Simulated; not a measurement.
This log comes from an electronic-structure code, run on MgTe built on the rocksalt prototype. The geometry is the r2SCAN minimum.

The cell given to it:
```cif
data_structure
_symmetry_space_group_name_H-M 'P 1'
_symmetry_Int_Tables_number 1
_cell_length_a 4.2079
_cell_length_b 4.2079
_cell_length_c 4.2079
_cell_angle_alpha 60.000
_cell_angle_beta 60.000
_cell_angle_gamma 60.000
_cell_volume 52.68
loop_
_atom_site_label
_atom_site_type_symbol
_atom_site_fract_x
_atom_site_fract_y
_atom_site_fract_z
_atom_site_occupancy
Mg1 Mg 0.00000 0.00000 0.00000 1
Te1 Te 0.50000 0.50000 0.50000 1
```

The output, standing remarks left out:
```
Pseudopotential: Mg, paw, valence charge 10, recommended cutoff 420 eV (normal)
Pseudopotential: Te, paw, valence charge 16, recommended cutoff 420 eV (normal)
Functional definition: PBE
Crystal: 2 atoms, lattice volume = 52.683 Å³
Basis set: ecut = 420 eV, 965 PW (Γ)
Bands: 17, of which v1, the nominal top of the filled ones, is band 13 counted from 1 (12 counted from 0)
Symmetry: 48 space group operations
k-points: 30 of 216 (irreducible under 8 space group operations, time reversal used)
Free energy (F): -8905.385128 eV
Fermi energy:    7.656815 eV
--- Per-component energies (eV) ---
  E_band       = -601.293248
  E_kinetic    = 257.195646
  E_local      = -2791.997407
  E_nonlocal   = -214.419584
  E_hartree    = 1350.314795
  E_xc         = -153.765071
  E_vxc        = -142.273573
  E_paw        = -4956.011937
  E_vpaw       = -410.427541
  E_ewald      = -2396.701400
--- Band table (eV; the first three rows and the last of 30) ---
  k-point 0: bands = […, -28.0399, -28.0399, -3.7512, 7.6568, 7.6568, 7.6568, 9.8356, 13.6873, 13.6873, 13.6873]
  k-point 1: bands = […, -28.0396, -28.0396, -3.5261, 5.8560, 7.5071, 7.5071, 10.9799, 13.6193, 13.6651, 13.6651]
  k-point 2: bands = […, -28.0388, -28.0388, -2.9769, 3.7448, 7.2560, 7.2560, 10.9896, 12.5395, 12.5395, 14.0690]
  k-point 29: bands = […, -28.0380, -28.0371, -2.2562, 3.9833, 5.0287, 5.0991, 9.9553, 12.4490, 14.1192, 15.9498]
--- Dielectric response (ions clamped): 3 representative field directions + reference, inside a basis on a mesh of 216 k-points ---
  ε∞ (high-frequency dielectric tensor):
        8.868826     0.000000     0.000000
        0.000000     8.868826     0.000000
        0.000000     0.000000     8.868826
  Born effective charges Z* (e; rows j = field, columns β = displacement):
    site 0:
         2.73683    0.00000    0.00000
         0.00000    2.73683    0.00000
         0.00000    0.00000    2.73683
    site 1:
        -2.73683    0.00000    0.00000
         0.00000   -2.73683    0.00000
         0.00000    0.00000   -2.73683
  ε∞ is read to err by 2.9e-2, Z* by 1.8e-2 e
```

Question: Which of these blocks stood in the input: relax, gw, phonons, dielectric, magnetization (spin_orbit)?

Answer: dielectric. A response with clamped ions alone is the dielectric block.

Question: Which k mesh was typed?

Answer: 6×6×6, Γ-centred.

Question: How were the bands filled?

Answer: Fixed occupations.

Run as `dft run input.yaml --threads 2 --pin off --max-ram 2211MiB --backend cpu --events-out ev --progress --plain --runs-dir out`. Wall time 12 s on 2 threads of Arm Neoverse V2, on a shared host; peak host memory 0.42 GiB.

No spin polarisation and no zero-point or thermal motion; the cell was built from a prototype and may be hypothetical.

Spin-orbit coupling is left out, which matters wherever the heavy atoms make up the band edges.
